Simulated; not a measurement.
This is a single-point calculation with a PAW code on an ordered 6-atom cell of Al₂GaSb₃ on the zincblende lattice (P3m1); the level of theory is r2SCAN. Cell and atoms come from a relaxation with r2SCAN.

```yaml
crystal:
  lattice:
    - [4.3609462385, 0.0, 0.0]
    - [-2.1804731193, 3.7766902271, 0.0]
    - [0.0, 0.0, 10.6609027845]
  atoms:
    - { symbol: Al, position: [0.0, 0.0, 0.0003723192] }
    - { symbol: Al, position: [0.6666666667, 0.3333333333, 0.6656698832] }
    - { symbol: Ga, position: [0.3333333333, 0.6666666667, 0.3335436611] }
    - { symbol: Sb, position: [0.6666666667, 0.3333333333, 0.9167231736] }
    - { symbol: Sb, position: [0.3333333333, 0.6666666667, 0.5827111196] }
    - { symbol: Sb, position: [0.0, 0.0, 0.2509798432] }
kpoints:
  mp_grid: { grid: [12, 12, 4] }
  band_path:
    path:
      - [0.0, 0.0, 0.0]
      - [0.5, 0.0, 0.0]
      - [0.3333333333, 0.3333333333, 0.0]
      - [0.0, 0.0, 0.5]
      - [0.5, 0.0, 0.5]
      - [0.3333333333, 0.3333333333, 0.5]
      - [-0.005208, 0.002604, 0.0]
    npoints: 1
hamiltonian:
  xc: r2scan
scf:
  occupations: { method: fixed }
  n_extra_bands: 5
output:
  forces: true
  stress: true
  eigenvalues: true
  write_density: true
  write_potential: true
  elf: true
  volumetric_format: npy
```

The output follows, shortened, with numbered blanks.
```
Pseudopotential: Al, paw, valence charge 3, recommended cutoff 500 eV (meta_gga)
Pseudopotential: Ga, paw, valence charge 13, recommended cutoff 500 eV (meta_gga)
Pseudopotential: Sb, paw, valence charge 15, recommended cutoff 500 eV (meta_gga)
Functional definition: r2SCAN
Crystal: 6 atoms, lattice volume = 175.584 Å³
[1]
Bands: 37, of which v1, the nominal top of the filled ones, is band 32 counted from 1 (31 counted from 0)
Symmetry: 6 space group operations
Space group: P3m1 (ITA 156)
k-points: 69 of 576 (time reversal used)
SCF converged after 8 iterations
Free energy (F): -24370.004615 eV
[2]
--- Per-component energies (eV) ---
  E_band       = -728.124263
  E_kinetic    = 779.263507
  E_local      = -8510.051635
  E_nonlocal   = 1538.951080
  E_hartree    = 3912.850151
  E_xc         = -515.679249
  E_vxc        = -426.597033
  E_paw        = -16760.842823
  E_vpaw       = -1961.441849
  E_vtau       = 26.052572
  E_ewald      = -4815.240425
  E_core_change = 0.744825
--- Forces (eV/Å), atoms counted from 1 ---
[3]
--- Stress (GPa, compression-positive) ---
[4]
--- Band table (eV; the first three rows and the last of 69) ---
[5]
```

The rows of the band table are 0: (0, 0, 0) = Γ, 1: (0, 0, 1/4), 2: (0, 0, -1/2) = A, 68: (1/3, 1/3, -1/2) = H.

**Question.** Fill in the blanks. They hold the forces, the stress, the Fermi energy and the band table, cutoff and plane waves at Γ.

**Answer.**
```
[1]
Basis set: ecut = 500 eV, 4413 PW (Γ)
[2]
Fermi energy:    6.376052 eV
[3]
  atom   1  Al      0.00000      0.00000    -0.00186
  atom   2  Al      0.00000      0.00000      0.00179
  atom   3  Ga      0.00000      0.00000    -0.00295
  atom   4  Sb      0.00000      0.00000    -0.00084
  atom   5  Sb      0.00000      0.00000    -0.00289
  atom   6  Sb      0.00000      0.00000      0.00674
[4]
       -0.046444       0.000000       0.000000
        0.000000      -0.046444       0.000000
        0.000000       0.000000       0.117399
  P = ⅓ Tr σ = 0.0082 GPa (0.082 kbar)
[5]
  k-point 0: bands = […, 5.4810, 5.5708, 5.5708, 6.3758, 6.3761, 6.3761, 7.2486, 8.1513, 8.3013, 9.6261, …]
  k-point 1: bands = […, 5.3802, 5.4870, 5.7449, 5.7449, 6.2794, 6.2794, 7.4379, 8.2123, 8.5946, 9.7776, …]
  k-point 2: bands = […, 5.3339, 5.3339, 5.9306, 5.9306, 6.1176, 6.1176, 7.4707, 8.3235, 8.6511, 10.0677, …]
  k-point 68: bands = […, 3.0693, 3.1302, 3.1655, 4.1855, 4.1918, 4.2021, 9.5257, 9.8376, 10.0572, 10.2591, …]
```
The trailing digits, and the zero of the energies, depend on the potentials and thresholds.

Command: `dft run input.yaml --threads 4 --pin off --max-ram 6451MiB --backend cpu --events-out ev --progress --plain --runs-dir out`. It took 8.7 s on 4 threads of AMD EPYC 9R45 96-Core Processor (Zen 5), with other jobs on the host, load about 0.5 per core; peak host memory 1.1 GiB.

These are computed values for a spin-unpolarised cell that may be hypothetical; none is a measurement.

Spin-orbit coupling is left out, which matters wherever the heavy atoms make up the band edges.
